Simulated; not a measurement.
**Pressure against volume in Hf₄N**

The cell was found from a proposed guess, not taken from experiment.

Theory: DFT PBE, scalar-relativistic, plane waves, PAW. Plane waves to 420 eV, a 6×6×6 mesh through Γ for the 10-atom cell and 0.10 eV Gaussian smearing; no spin polarisation.

```
Hf N
1.0
     3.20809   -5.64021    0.00000
     3.20809    5.64021    0.00000
     0.00000    0.00000    5.15902
Hf N
8 2
Direct
  0.83385 0.16615 0.76093
  0.16615 0.83385 0.23907
  0.33385 0.66615 0.73907
  0.66615 0.33385 0.26093
  0.67353 0.82647 0.25000
  0.17353 0.32647 0.25000
  0.82647 0.67353 0.75000
  0.32647 0.17353 0.75000
  0.00000 0.00000 0.00000
  0.50000 0.50000 0.50000
```

The cell was set to several volumes, with shape and atoms relaxed at each where symmetry leaves them free. Pressure is positive in compression, and energies count from the lowest row. No row has a gap on its mesh.

```
row  V (Å³/atom)  P (GPa)  ΔE (meV/atom)
  1       16.429    20.91          134.0
  2       16.990    14.64           72.1
  3       17.550        ?              ?
  4       18.110     4.25            7.3
  5       18.670    -0.01            0.0
  6       19.230    -3.67            6.5
  7       19.790    -6.85           25.0
  8       20.537   -10.39           65.5
```

Question: Find B = −V·ΔP/ΔV from rows 4 and 6 and from rows 1 and 2, and from the two its slope B′ and its value B0 at zero pressure.

Answer: Rows 4 and 6 give −(18.110 + 19.230)/2 × (-3.67 − (4.25))/(19.230 − 18.110) = 132.0 GPa at a mean pressure of 0.29 GPa. Rows 1 and 2 give −(16.429 + 16.990)/2 × (14.64 − (20.91))/(16.990 − 16.429) = 186.8 GPa at a mean pressure of 17.77 GPa. So B′ = (186.8 − 132.0)/(17.77 − (0.29)) = 3.14 and B0 = 132.0 − 3.14 × (0.29) = 131.1 GPa. A third-order Birch–Murnaghan fit to all the energies gives B0 = 131.0 GPa and B′ = 3.5.

Question: Estimate the pressure and energy of row 3.

Answer: From row 5, V0 = 18.670 × (1 + (-0.01)/131.1) = 18.669 Å³/atom. Murnaghan's form P = (B0/B′)·[(V0/V)^B′ − 1] gives (131.1/3.14) × [(18.669/17.550)^3.14 − 1] = 8.94 GPa; the computed pressure is 9.13 GPa, so the estimate is off by -0.19 GPa. The work of compression from row 4, with the mean of the two pressures, gives ΔE = 7.3 + (8.94 + 4.25)/2 × (18.110 − 17.550)/160.2 × 1000 = 30.4 meV/atom (1 eV/Å³ = 160.2 GPa); the computed value is 30.7 meV/atom.

Spin–orbit coupling, which can matter for Hf, is left out. All volumes keep the k mesh of the relaxed cell. A later test with randomly moved atoms came back to the same energy, though modes that don't fit the test's cell weren't probed.

Wall time of the runs with 10 atoms in the input, where recorded: PBE cell relaxation (2 runs), 25 s to 2.1 min each; PBE fixed-volume relaxation (5 runs), 2.5 to 2.9 min each. They ran on one thread of AMD EPYC 9R45 (Zen 5). Launch command: `dft run input.yaml --threads 1 --pin off --max-ram 2560MiB --backend cpu --events-out ev --progress --plain --runs-dir out`. This isn't a like-for-like benchmark. The hosts were shared, and the program was a development build.
